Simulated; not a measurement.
Relaxing copper (A15)

Computed with an electronic-structure code, DFT, BLYP, plane waves (420 eV) with PAW, scalar-relativistic. The PAW files were generated under PBE, with cores re-solved for the functional.

k-point mesh 6×6×6, Fermi-Dirac smearing 0.1 eV, no spin polarisation. Cell and atoms relax.

Starting structure:

```yaml
crystal:
  lattice:
    - [4.5545641985, 0.0, 0.0]
    - [0.0, 4.5545641985, 0.0]
    - [0.0, 0.0, 4.5545641985]
  atoms:
    - { symbol: Cu, position: [0.0, 0.0, 0.0] }
    - { symbol: Cu, position: [0.5, 0.5, 0.5] }
    - { symbol: Cu, position: [0.25, 0.0, 0.5] }
    - { symbol: Cu, position: [0.75, 0.0, 0.5] }
    - { symbol: Cu, position: [0.5, 0.25, 0.0] }
    - { symbol: Cu, position: [0.5, 0.75, 0.0] }
    - { symbol: Cu, position: [0.0, 0.5, 0.25] }
    - { symbol: Cu, position: [0.0, 0.5, 0.75] }
hamiltonian:
  xc: blyp
  pseudopotentials:
    kind: paw
    paw:
      Cu: "pseudopotentials/Cu.paw"
basis:
  ecutwfc: 420
  fft_grid_basis: typed
kpoints:
  mp_grid: { grid: [6, 6, 6], shift: [0, 0, 0] }
magnetization:
  spin_polarized: false
scf:
  occupations: { method: fermi_dirac, width: 0.1 }
relax:
  max_steps: 60
  f_tol: 0.01
  cell: {}
output:
  write_density: true
  write_potential: true
  elf: true
  volumetric_format: npy
```

Task: The pressure at the start is 13.9 GPa. By how much does the volume change?

Result: From 11.81 to 13.05 Å³ per atom, 10.5 %. The final cell has a = 4.709 Å.

Task: How much energy does the relaxation gain?

Result: 48.8 meV per atom.

Path of the relaxation (the plane waves are chosen anew near the end, which can shift the energy a little):

```
step  E − E(final) (meV/atom)  V (Å³/atom)  P (GPa)  max force (eV/Å)
   0                    48.78       11.810    13.91             0.000
   1                    12.43       12.402     6.27             0.000
   2                     1.07       12.933     0.94             0.000
   3                     0.80       13.043    -0.01             0.000
   4                     0.01       13.043     0.09             0.000
   5                     0.01       13.053     0.00             0.000
   6                     0.00       13.053     0.00             0.000
```

Cost: the BLYP relaxation behind this (8 atoms in its input) took 19 s of wall time on 4 threads of Arm Neoverse V2, with a peak memory of 0.59 GiB. Launch command: `dft run input.yaml --threads 4 --pin off --max-ram 8192MiB --backend cpu --events-out ev --progress --plain --runs-dir out`. The host was shared, so the time is rough. The program was a development build.
